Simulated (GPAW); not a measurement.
**GaF in GPAW: convergence with basis set**

Crystal: GaF.

```
CELL_PARAMETERS angstrom
3.16592 0.00000 0.00000
0.00000 3.16592 0.00000
0.00000 0.00000 3.16592
ATOMIC_POSITIONS crystal
Ga 0.99873 0.00575 0.00077
F 0.48284 0.48641 0.49459
```

The cell was built by a generator and needn't be a form met in nature.

The cell isn't the ideal one: atoms moved at random, drawn with an rms of 0.05 Å.

- Program: GPAW 26.7.0
- Task: convergence study
- Functional: LDA
- Potentials or basis: the program's PAW data sets (release 1.2.1) made for this functional
- Basis: lcao:sz(dzp)
- Grid spacing: 0.16 Å
- k mesh: 5 × 5 × 5
- Occupations: fermi-dirac, width 0.05 eV
- Spin: no spin polarisation

These are the settings of the first run; the series varies basis set, with any setting tied to it.

Hardware: 1 thread of Arm Neoverse V1, on a shared host.

**Question.** The values tried are lcao:sz(dzp), lcao:szp(dzp), lcao:dz(dzp), lcao:dzp, fd, pw, loosest first. From which on does the gap on the mesh stay within 0.01 eV of the tightest run that finished?

**Answer.** From fd on.

```tsv
basis set	energy less the tightest run, at zero smearing (meV/atom)	largest force (eV/Å)	gap on the mesh (eV)	SCF cycles	CPU time (s)	peak memory (GiB)
lcao:sz(dzp)	586.76	0.136	2.461	10	49	0.16
lcao:szp(dzp)	348.99	0.105	2.670	9	190	0.18
lcao:dz(dzp)	145.21	0.107	2.382	9	66	0.16
lcao:dzp	98.96	0.101	2.363	9	230	0.18
fd	-73.77	0.112	2.351	11	49	0.31
pw	0.00	0.114	2.350	10	24	0.17
```

Against the tightest run, the largest force stays within 0.005 eV/Å from fd on. Not settled before the last step: the energy (to 1 meV/atom). The tightest run that finished is the yardstick and may itself not be fully converged.

Caveat, for the tightest run too: the k mesh is coarse; an odd mesh through Γ misses points on the zone boundary, where band edges often lie.
